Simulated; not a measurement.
**LuH2, a slab in vacuum**

```xyz
15
Lattice="3.5873 0.0000 0.0000 1.6275 3.0710 0.0000 0.0000 0.0000 24.7955" Properties=species:S:1:pos:R:3 pbc="T T T"
Lu    0.8748    0.3892    1.3819
Lu    2.7880    1.1649    4.2805
Lu    4.3266    2.1710    7.4594
Lu    2.6204    2.9194   10.3373
Lu    2.7809    0.8411   13.1172
H     2.6923    1.4100    2.2337
H     4.2981    2.3600    5.3516
H     0.8969    0.0225    8.1150
H     2.8776    1.0468   11.1842
H     4.4398    1.8400   13.9506
H     4.2524    2.4562    0.7031
H     1.0335    0.2719    3.5882
H     2.6945    1.3117    6.5805
H     4.5190    2.1571    9.7394
H     2.8471    2.9206   12.3657
```

Single point with PBE, no spin polarisation. Cutoff 420 eV, PAW datasets, 6×6×1 (shifted by 0, 0.5, 0 steps) k mesh, fermi-dirac filling (width 0.1 eV).

- Electronic structure: It is a metal, with about 3.1 states/eV a cell as the mean within 0.25 eV of the Fermi level, mostly Lu d (92 %).
- Formation energy: -0.50 eV an atom against the elements' usual phases (free molecules for gases, crystals otherwise, with no correction for O₂ or N₂), so it is bound against them; other compounds may still compete. Relaxing would lower it.
- Forces: The largest is on Lu4: 1.41 eV/Å, components (0.73, 1.20, -0.09). It makes 140° with the line to a nearest neighbour, H14 at 1.95 Å, pointing away from it.
- Contacts: Lu–H at 1.95 Å: least valence density 0.42 e/Å³ and ELF 0.26 there. H–H at 2.22 Å: least valence density 0.17 e/Å³ and ELF 0.19 there. Both are smooth PAW fields, read partly inside the augmentation spheres.

Origin: a slab in vacuum, so it need not be a known compound. Caveats: the exchange-correlation potential is rough where the density is thin; the k mesh is coarse if the cell is a metal; stress is the mean over slab and vacuum.

Time and hardware: the run behind this (15 atoms in its input) took 77 s of wall time on 2 threads (processor not recorded). The program was a development build.
